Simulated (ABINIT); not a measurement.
**TiAs: single point with PBEsol**

TiAs:

```xyz
2
Lattice="0.0000 2.8443 2.8443 2.8443 0.0000 2.8443 2.8443 2.8443 0.0000" Properties=species:S:1:pos:R:3 pbc="T T T"
Ti    0.0000    0.0000    0.0000
As    4.2665    4.2665    4.2665
```

The cell was built by a generator and needn't be a form met in nature.

The cell isn't the ideal one: cell relaxed.

```json
{
  "Program": "ABINIT 10.8.3 (patched build)",
  "Task": "single point",
  "Functional": "PBEsol",
  "Potentials or basis": "PseudoDojo NC SR PBEsol v0.4.1 standard",
  "Cutoff": "1143 eV",
  "k mesh": "6 × 6 × 6",
  "Occupations": "fermi-dirac, width 0.05 eV",
  "Spin": "no spin polarisation"
}
```

```
Pressure                                              : 0.0 GPa
Band gap on the k mesh                                : none (metal or under the smearing width)
Valence electrons inside the program's atomic spheres : Ti 9.52; As 12.48
```

Levels at points of the mesh, in eV from the Fermi level:
```
           k point  band 9  band 10  band 11  band 12  band 13  band 14  band 15  band 16  band 17  band 18
(0.00, 0.00, 0.00)  -33.60   -11.57    -2.52    -2.52    -2.52     0.44     0.44     3.00     4.84     4.84
(0.50, 0.00, 0.00)  -33.62   -10.58    -4.20    -2.24    -2.24     0.67     0.67     0.82     3.00     3.00
(0.50, 0.50, 0.00)  -33.64   -10.25    -4.27    -1.78    -1.78    -0.59     0.93     0.97     1.34     1.34
```

Wall time 52 s on 1 thread of Arm Neoverse V1, with other jobs on the host, peak memory 0.1 GiB.
